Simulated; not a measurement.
# Electron–phonon scattering in Re-Pt-Pt-Re stack of (111) layers, part 3 of 4

Aim: how strongly do electrons couple to phonons in Re-Pt-Pt-Re stack of (111) layers, and what resistivity does that give?

DFT PBE, scalar-relativistic, plane waves, PAW; PAW set soft_1.

So far. Step 5 (Phonons: q 2×2×1, k 6×6×1): Among the solved wavevectors the lowest mode, translations apart, is -159 cm⁻¹, imaginary. Step 6 (Phonons by linear response: q 3×3×1, k 9×9×1): Among the solved wavevectors the lowest mode, translations apart, is 29 cm⁻¹, so these are real on this k mesh. This mesh lacks the wavevector at which the coarser one was unstable.

## (7) Resistivity: q 3×3×1, k 9×9×1, scattering 18×18×1

Phonons, couplings and the Boltzmann equation in one run.

input.yaml

```yaml
crystal:
  lattice:
    - [2.7239948244, 0.0, 0.0]
    - [-1.3619974122, 2.3590487177, 0.0]
    - [0.0, 0.0, 37.3792790878]
  atoms:
    - { symbol: Re, position: [0.0, 0.0, 0.1460683388] }
    - { symbol: Pt, position: [0.3333333333, 0.6666666667, 0.2049069471] }
    - { symbol: Pt, position: [0.6666666667, 0.3333333333, 0.2710155542] }
    - { symbol: Re, position: [0.0, 0.0, 0.3298541625] }
  periodic: [true, true, false]
kpoints:
  mp_grid: { grid: [9, 9, 1] }
hamiltonian:
  xc: pbe
  pseudopotentials: { kind: paw, paw: { folder: soft_1 } }
scf:
  occupations: { method: methfessel_paxton, width: 0.2 }
output:
  eigenvalues: true
phonons:
  method: dfpt
  qmesh: [3, 3, 1]
  temperatures: { t_max: 1000, t_step: 50 }
  qpath:
    path:
      - [0.0, 0.0, 0.0]
      - [0.5, 0.0, 0.0]
      - [0.33333333, 0.33333333, 0.0]
      - [0.0, 0.0, 0.0]
    npoints: 10
  electrical_resistivity:
    mesh: [18, 18, 1]
    temperatures: [20.0, 50.0, 77.0, 100.0, 150.0, 200.0, 300.0, 400.0, 600.0, 800.0]
  superconductivity: { mesh: [18, 18, 1] }
```

On the command line:

```sh
dft run input.yaml --threads 4 --pin off --max-ram 12288MiB --backend cpu --events-out ev --progress --plain --runs-dir out
```

Numbers of over 12 decimals in the logs are rounded to 6 here.

What it wrote:

```text
[...]
Crystal: 4 atoms, lattice volume = 240.201 Å³
Basis set: ecut = 420 eV, 4739 PW (Γ), exchange–correlation on 40×40×500 points (8 copies of the dense FFT grid, shifted against one another)
Bands: 40, of which v1, the nominal top of the filled ones, is band 33 counted from 1 (32 counted from 0)
Symmetry: 12 space group operations
k-points: 12 of 81 (irreducible under 6 space group operations, time reversal used)
[...]
SCF iter   1: F=—  HF=-46789.534033 eV  |F-HF|=—  |Δ(HF+E_count)|=         —  Δρ=7.76e-2  dr2=7.01e1  ethr=3.10e-3  ⟨swp⟩=14.2  Hψ=3602  notcnv=0
[...]
SCF iter  13: F=-46785.513968 eV  HF=-46785.513968 eV  |F-HF|=1.38e-10  |Δ(HF+E_count)|=  1.16e-10  S|Δr|=    0.00e0  Δρ=2.55e-8  dr2=2.12e-12  ethr=1.00e-12  ⟨swp⟩=19.8  Hψ=4018  notcnv=0
SCF 1 converged in 13 iterations: F = -46785.513968 eV  dr2 = 2.12e-12
[...]
k-points: 12 of 81
SCF iter   1: F=—  HF=-46789.534033 eV  |F-HF|=—  |Δ(HF+E_count)|=         —  Δρ=7.76e-2  dr2=7.01e1  ethr=3.10e-3  ⟨swp⟩=14.2  Hψ=3602  notcnv=0
[...]
SCF iter  13: F=-46785.513968 eV  HF=-46785.513968 eV  |F-HF|=3.06e-10  |Δ(HF+E_count)|=  8.73e-11  S|Δr|=    0.00e0  Δρ=2.49e-8  dr2=2.12e-12  ethr=1.00e-12  ⟨swp⟩=4.3  Hψ=1414  notcnv=0
SCF 2 converged in 13 iterations: F = -46785.513968 eV  dr2 = 2.12e-12
[...]
SCF converged after 13 iterations
[...]
Free energy (F): -46785.513968 eV
[...]
Internal energy: -46785.516547 eV  (E = F + TS)
E sigma→0 (E₀):  -46785.514613 eV
Entropy (-TS):   0.002579 eV (0.645 meV/atom)
Fermi energy:    -5.535243 eV
[...]
--- Band table (eV; the first three rows and the last of 12) ---
  k-point 0: bands = [... 29 lower, -7.6597, -7.6597, -6.3914, -6.3914, -6.3239, -6.2476, -6.2476, -5.5531, ... 3 higher]
  k-point 1: bands = [... 29 lower, -7.5322, -7.3130, -6.6802, -6.6167, -6.3641, -6.0825, -5.9534, -5.8264, ... 3 higher]
  k-point 2: bands = [... 29 lower, -7.4914, -7.3951, -7.3652, -6.9151, -6.2291, -5.1216, -4.9337, -4.8807, ... 3 higher]
  k-point 11: bands = [... 29 lower, -7.3588, -6.2548, -6.2548, -5.4860, -5.4860, -4.4856, -4.2012, -0.2465, ... 3 higher]
[...]
ASR residual: 4.138e-5 → 0.000e0 eV/Å²; symmetrization residual: 4.290e-7 eV/Å²
[...]
ASR residual per site (eV/Å²): 1.89e-5 4.10e-5 4.14e-5 1.91e-5
[...]
--- Phonons (arbitrary-q DFPT): 3 irreducible q on the 3×3×1 mesh ---
[...]
interpolated dispersion: 31 rows × 12 modes
[...]
--- Electrical resistivity: potentials and phonons of a 3×3×1 supercell ---
  scattering by harmonic phonons alone, with no dipole-dipole term; scattering by other electrons, impurities, surfaces and spin disorder is left out, and so is spin–orbit coupling
  the resistivity is that of a variational response, whose dependence on the energy is improved iteratively
  tensors lie in the sheet's plane, the Hall coefficient along its normal; that, the resistivity and the plasma energy are of the whole cell, vacuum included; the cell is 37.379 Å high
  at the Fermi level of each mesh (of a tensor half of its trace):
           mesh   spin    states/(eV spin)  plasma energy (eV)         λ      λ_tr    ħω_log (meV)
        18×18×1                     2.1749              4.2208    0.6938    0.7225          13.547
          9×9×1                     5.4179              4.2309    2.1391    1.7519          14.406
  resistivity on the deck's mesh, µΩ·cm:
     T (K)       trace/2  mesh converged            xx            yy            zz    lowest order   relaxation time
     20.00     9.6797e-2              no     9.6797e-2     9.6797e-2      0.0000e0       1.7209e-1         1.1094e-1
     50.00      3.3576e0              no      3.3576e0      3.3576e0      0.0000e0        4.1622e0          3.3705e0
     77.00      8.5652e0              no      8.5652e0      8.5652e0      0.0000e0        9.7369e0          8.4280e0
    100.00      1.3091e1              no      1.3091e1      1.3091e1      0.0000e0        1.4498e1          1.2801e1
    150.00      2.2243e1              no      2.2243e1      2.2243e1      0.0000e0        2.4190e1          2.1648e1
    200.00      3.0587e1              no      3.0587e1      3.0587e1      0.0000e0        3.3153e1          2.9724e1
    300.00      4.5765e1              no      4.5765e1      4.5765e1      0.0000e0        4.9777e1          4.4424e1
    400.00      5.9833e1              no      5.9833e1      5.9833e1      0.0000e0        6.5381e1          5.8045e1
    600.00      8.6323e1             yes      8.6323e1      8.6323e1      0.0000e0        9.5059e1          8.3716e1
    800.00      1.1201e2             yes      1.1201e2      1.1201e2      0.0000e0        1.2381e2          1.0863e2
  sheet resistance at 20 K: 0.2590 Ω
  mean free path at 20 K (of a tensor half of its trace): 2207 nm by what each carries, 1587 by the Fermi surface alone
  Hall coefficient in a weak field at 20 K (along the normal): 2.070e-10 m³/C (as a tensor it moves by 33.7 % between the two finest meshes); by each state's relaxation time: 3.026e-10 m³/C; by a constant relaxation time: 1.832e-10 m³/C
  sheet resistance at 50 K: 8.982 Ω
[...]
sheet resistance at 77 K: 22.91 Ω
[...]
sheet resistance at 100 K: 35.02 Ω
[...]
sheet resistance at 150 K: 59.51 Ω
[...]
sheet resistance at 200 K: 81.83 Ω
[...]
sheet resistance at 300 K: 122.4 Ω
[...]
sheet resistance at 400 K: 160.1 Ω
[...]
sheet resistance at 600 K: 230.9 Ω
[...]
sheet resistance at 800 K: 299.6 Ω
[...]
the resistivity times a path that all electrons share, by the Fermi surface of the deck's mesh alone (half of the trace): 1.536e-15 Ω·m²
  not converged in the mesh (λ; λ_tr; the resistivity at 20 K by 11.29 %; the resistivity at 50 K by 6.63 %; the resistivity at 77 K by 15.60 %; the resistivity at 100 K by 17.82 %; the resistivity at 150 K by 14.20 %; the resistivity at 200 K by 9.73 %; the resistivity at 300 K by 4.63 %; the resistivity at 400 K by 2.44 %): between neighbouring meshes, the two finest first, λ moves by 208.31 %, λ_tr by 142.47 % and the resistivity by up to 17.82 %; an estimate, no bound, puts it up to 7.7e-7 % above the Boltzmann equation's exact value after up to 5 iterations (at most 30 are made, fewer where the estimate is under 1.0e-6 % of each spin channel's own resistivity)
  vibrations of 9 cells: unjudged by the run; compare a larger repeat
  the changes of the potential over all sites missed a rigid shift's by 0.51 % (the site terms' by 0.01 %)
--- Superconductivity: potentials and phonons of a 3×3×1 supercell ---
           mesh         λ    ħω_log (meV)  μ* declared at (meV)
        18×18×1    0.6938          13.547               14.854
          9×9×1    2.1391          14.406               15.480
  λ by the species' shares of the modes' patterns: Re 0.4273, Pt 0.2665
  with the Fermi level up to 26.1 meV (the hardest mode) off, states and modes as they are: density of states 2.0017 to 6.0228 /eV of one spin and cell, λ 0.6404 to 1.4714
  transition temperature on the deck's mesh (K), isotropic and anisotropic, restricted to the Fermi surface (FSR) and over the full bandwidth (FBW), and the last with the density of states resolved in a narrower window:
        μ*   McMillan   Allen–Dynes      iso. FSR      iso. FBW    aniso. FSR    aniso. FBW  narrow window
      0.08      6.264         6.499         6.253         7.180         6.911         8.022          8.032
      0.10      5.349         5.533         5.222         5.941         5.897         6.810          6.817
      0.12      4.490         4.631         4.281         4.828         4.970         5.711          5.714
      0.13      4.083         4.206         3.847         4.320         4.539         5.205          5.207
      0.14      3.693         3.799         3.437         3.845         4.131         4.728          4.729
      0.16      2.965         3.044         2.694         2.993         3.384         3.863          3.863
      0.20      1.742         1.783         1.511         1.668         2.166         2.475          2.472
  isotope coefficients −∂ln Tc/∂ln M under μ* = 0.13, the force constants as they are, of the isotropic transitions restricted to the Fermi surface and over the full bandwidth: Re 0.322 and 0.371, Pt 0.085 and 0.099
  gaps at the Fermi level over the full bandwidth under μ* = 0.1, 1.703 K: 0.449 to 1.470 meV
[...]
not converged in the mesh (λ, the transition temperature): between neighbouring meshes, the two finest first, λ moves by 208.31 % and the anisotropic transition temperature over the full bandwidth at μ* = 0.13 by 220.11 %; converged means that the two finest part by at most 2.00 % and 5.00 %
  vibrations of 9 cells: unjudged by the run; compare a larger repeat
[...]
```

Wall time 6.3 min (4 threads of Arm Neoverse V2, shared host); peak memory 2.6 GiB.

This step gave:

* cell height: 37.38 Å
* sheet resistance 300K: 122.4 Ω/square, mean in the plane
* resistivity at 300 K: 45.76 μΩ cm, mean of the axes, of the whole cell with its vacuum
* coupling constant λ: 0.6938
* density of states at the Fermi level: 2.175 states/eV a spin and cell
* log mean phonon energy ħω_log: 13.55 meV
* transport coupling constant λ_tr: 0.7225, 0.7225, 0 (xx, yy, zz)
* Drude plasma energy: 4.221, 4.221, 0 eV (xx, yy, zz), of the whole cell with its vacuum
* second-moment phonon energy ħω₂: 14.85 meV

The Eliashberg function α²F has structure finer than the step of the table below, so its rows give means over 1 meV, whole bins alone (the curve runs from 0.102 to 26.0 meV). Peaks (meV: height): α²F 9.5: 0.390, 12.9: 0.760, 13.5: 0.568, 14.8: 0.736, 17.2: 0.531, 19.4: 0.422, 20.3: 0.572; α²F tr 9.5: 0.501, 12.9: 0.689, 13.5: 0.580, 14.8: 0.867, 17.2: 0.485, 19.4: 0.538, 20.3: 0.674.

The Eliashberg function α²F by phonon energy; means over each step:

| phonon energy (meV) | α²F | α²F tr |
| --- | --- | --- |
| 1 | 2.4e-4 | 5.6e-5 |
| 2 | 0.00164 | 3.7e-4 |
| 3 | 0.00288 | 9.4e-4 |
| 4 | 0.00671 | 0.00240 |
| 5 | 0.0103 | 0.00529 |
| 6 | 0.0172 | 0.0116 |
| 7 | 0.0304 | 0.0247 |
| 8 | 0.0528 | 0.0489 |
| 9 | 0.172 | 0.205 |
| 10 | 0.308 | 0.376 |
| 11 | 0.262 | 0.291 |
| 12 | 0.361 | 0.326 |
| 13 | 0.519 | 0.481 |
| 14 | 0.399 | 0.402 |
| 15 | 0.587 | 0.634 |
| 16 | 0.350 | 0.346 |
| 17 | 0.407 | 0.390 |
| 18 | 0.117 | 0.121 |
| 19 | 0.256 | 0.329 |
| 20 | 0.394 | 0.476 |
| 21 | 0.343 | 0.386 |
| 22 | 0.0739 | 0.0788 |
| 23 | 0.0584 | 0.0731 |
| 24 | 0.106 | 0.111 |
| 25 | 0.0737 | 0.0617 |

Of the whole cell with its vacuum, so only the sheet resistance is a property of the layer; the means are those of the plane. Resistivity, by row:

| T (K) | ρ_xx (μΩ cm) | ρ_yy | ρ_zz | ρ by Ziman's lowest order, mean | ρ by relaxation times, mean | within 2 % of the coarser mesh |
| --- | --- | --- | --- | --- | --- | --- |
| 20 | 0.0968 | 0.0968 | - | 0.1721 | 0.1109 | no |
| 50 | 3.358 | 3.358 | - | 4.162 | 3.37 | no |
| 77 | 8.565 | 8.565 | - | 9.737 | 8.428 | no |
| 100 | 13.09 | 13.09 | - | 14.5 | 12.8 | no |
| 150 | 22.24 | 22.24 | - | 24.19 | 21.65 | no |
| 200 | 30.59 | 30.59 | - | 33.15 | 29.72 | no |
| 300 | 45.76 | 45.76 | - | 49.78 | 44.42 | no |
| 400 | 59.83 | 59.83 | - | 65.38 | 58.05 | no |
| 600 | 86.32 | 86.32 | - | 95.06 | 83.72 | yes |
| 800 | 112 | 112 | - | 123.8 | 108.6 | yes |

The self-energy step met imaginary modes, so this run fell back to plain Fourier phonons and is not comparable with runs that kept it. Some states were left unconverged by the eigensolver. By its own test the run is not converged in the mesh. λ = 0.694 and 122 Ω per square at 300 K. By the run's own test λ moves by 208 % between its two finest scattering meshes. A coarser mesh gave an imaginary mode at a wavevector that this mesh lacks.

## (8) Resistivity: scattering mesh 24×24×1

The next rung changes the scattering mesh, which samples the Fermi surface.

input.yaml, as its differences from that of step 7:

```diff
@@ -32,4 +32,4 @@
   electrical_resistivity:
-    mesh: [18, 18, 1]
+    mesh: [24, 24, 1]
     temperatures: [20.0, 50.0, 77.0, 100.0, 150.0, 200.0, 300.0, 400.0, 600.0, 800.0]
-  superconductivity: { mesh: [18, 18, 1] }
+  superconductivity: { mesh: [24, 24, 1] }
```

What it wrote:

```text
[...]
Crystal: 4 atoms, lattice volume = 240.201 Å³
Basis set: ecut = 420 eV, 4739 PW (Γ), exchange–correlation on 40×40×500 points (8 copies of the dense FFT grid, shifted against one another)
Bands: 40, of which v1, the nominal top of the filled ones, is band 33 counted from 1 (32 counted from 0)
Symmetry: 12 space group operations
[...]
0.13      4.281         4.414         4.044         4.256         4.793         4.884          4.889
      0.14      3.884         3.999         3.625         3.808         4.376         4.455          4.459
      0.16      3.139         3.226         2.860         2.996         3.609         3.671          3.673
      0.20      1.879         1.924         1.633         1.706         2.348         2.394          2.392
[...]
vibrations of 9 cells: unjudged by the run; compare a larger repeat
[...]
[key lines of the parts left out:]
SCF converged after 13 iterations
Free energy (F): -46785.513968 eV
Fermi energy:    -5.535243 eV
```

Wall time 6.8 min (4 threads); peak memory 2.6 GiB.

This step gave:

| Item | Value |
| --- | --- |
| sheet resistance 300K | 110.6 Ω/square, mean in the plane |
| resistivity at 300 K | 41.36 μΩ cm, mean of the axes, of the whole cell with its vacuum |
| coupling constant λ | 0.7054 |
| density of states at the Fermi level | 2.261 states/eV a spin and cell |
| log mean phonon energy ħω_log | 13.54 meV |
| transport coupling constant λ_tr | 0.7238, 0.7238, 0 (xx, yy, zz) |
| Drude plasma energy | 4.388, 4.388, 0 eV (xx, yy, zz), of the whole cell with its vacuum |
| second-moment phonon energy ħω₂ | 14.86 meV |

The self-energy step met imaginary modes, so this run fell back to plain Fourier phonons and is not comparable with runs that kept it. Some states were left unconverged by the eigensolver. By its own test the run is not converged in the mesh. λ = 0.705 and 111 Ω per square at 300 K, against 0.694 and 122 in the run with q 3×3×1, k 9×9×1, scattering 18×18×1 (+1.7 % and -9.6 %). By the run's own test λ moves by 10 % between its two finest scattering meshes. A coarser mesh gave an imaginary mode at a wavevector that this mesh lacks.

[end of part 3 of 4]

[Logs are printed without paths, hosts, clocks, repeated set-up lines and the standing remarks that a program may print on its own settings, such as how far it seeks lower states.]

[Hosts, paths, dates, database ids (printed as entryN), source tags and the programs' standing remarks are cut or masked in the printed files.]
